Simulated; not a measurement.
## B started on a Y site in rocksalt YN, 64 atoms, charge 0

All numbers come from an electronic-structure code (PAW, plane waves, no spin–orbit coupling) at the single k point (¼, ¼, ¼) without its symmetry partners. The atoms were relaxed with PBEsol in a fixed cell; other functionals are single points on those atoms unless said otherwise. The valence top and gap of the host come from its small cell on a dense mesh, with the band extrema sought between the mesh points, lined up by the mean potential, PBEsol gap 0.07 eV, HSE06 gap 1.05 eV.

Relaxed structure:

```xyz
64
Lattice="9.7129 0.0000 0.0000 0.0000 9.7129 0.0000 0.0000 0.0000 9.7129" Properties=species:S:1:pos:R:3 pbc="T T T"
N     2.4325    9.7128    9.7114
N     2.4407    0.0700    4.8503
N     2.4347    4.8618    9.6348
N     2.2804    4.8675    4.8421
N     7.2840    0.0020    9.7126
N     7.2816    0.0769    4.8517
N     7.2750    4.8627    9.6421
N     7.4327    4.8705    4.8451
N     0.0033    2.4318    0.0078
N     0.0077    2.4352    4.8603
N     0.0035    7.2934    9.7009
N     0.0087    7.3344    4.8460
N     4.8596    2.4397    0.0020
N     4.8669    2.8354    4.9889
N     4.8605    7.2899    9.6410
N     4.8672    7.5417    4.8408
N     0.0002    0.0120    2.4194
N     0.0013    9.7053    7.2812
N     9.7062    4.8672    2.3778
N     9.7087    4.8531    7.2768
N     4.8558    0.0718    2.4227
N     4.8577    9.7107    7.2735
N     4.8498    4.8722    2.1719
N     4.8497    4.7244    6.8781
N     2.4497    2.4591    2.4459
N     2.4311    2.4165    7.2966
N     2.4501    7.2831    2.4297
N     2.4521    7.2672    7.2540
N     7.2651    2.4585    2.4466
N     7.2859    2.4175    7.2961
N     7.2666    7.2831    2.4304
N     7.2670    7.2672    7.2542
Y     0.0014    9.7040    0.0081
Y     9.7115    9.7097    4.8415
Y     0.0042    4.8708    0.0029
Y     0.0007    4.8822    4.8302
Y     4.8578    9.6648    0.0477
Y     4.8545    0.0034    4.8420
Y     4.8617    4.8704    9.7094
Y     2.4139    2.4405    0.0079
Y     2.3821    2.4912    4.8670
Y     2.4419    7.2712    9.6951
Y     2.4668    7.2432    4.8423
Y     7.3017    2.4397    0.0070
Y     7.3294    2.4901    4.8659
Y     7.2750    7.2726    9.6945
Y     7.2415    7.2400    4.8415
Y     2.4402    0.0172    2.4394
Y     2.4134    9.7049    7.2729
Y     2.4740    4.8703    2.4731
Y     2.3864    4.8461    7.2227
Y     7.2736    0.0173    2.4409
Y     7.3017    9.7042    7.2715
Y     7.2489    4.8701    2.4686
Y     7.3337    4.8449    7.2218
Y     0.0018    2.4501    2.4246
Y     0.0015    2.4229    7.2887
Y     0.0008    7.2881    2.4235
Y     0.0005    7.2873    7.2621
Y     4.8566    2.5270    2.4153
Y     4.8574    2.2813    7.4308
Y     4.8577    7.2270    2.4857
Y     4.8593    7.2964    7.1849
B     4.8603    4.0456    5.6679
```

Chemical potentials μ are those of reference phases of the elements at zero temperature by the same functional (the usual solids, diamond for C, grey Sn, and the molecules H2, N2, O2, F2, Cl2, Br2 and S8).

```csv
functional,E(defect) − E(host) − Σ nμ + q·E_VBM (eV),monopole (eV),alignment (eV),formation energy at E_F = VBM (eV),moment (μB),"wall time, shared host"
PBEsol,5.00,0.00,0.00,5.00,0 (no spin),54 s on NVIDIA H100 (relaxation)
HSE06,5.05,0.00,0.00,5.05,0 (no spin),59 s on NVIDIA H100
```

All elements are taken at their own reference at once; growth conditions shift these energies, within the limits that competing phases set.

One k point and a cell of this size can leave errors of several tenths of an eV in such numbers.
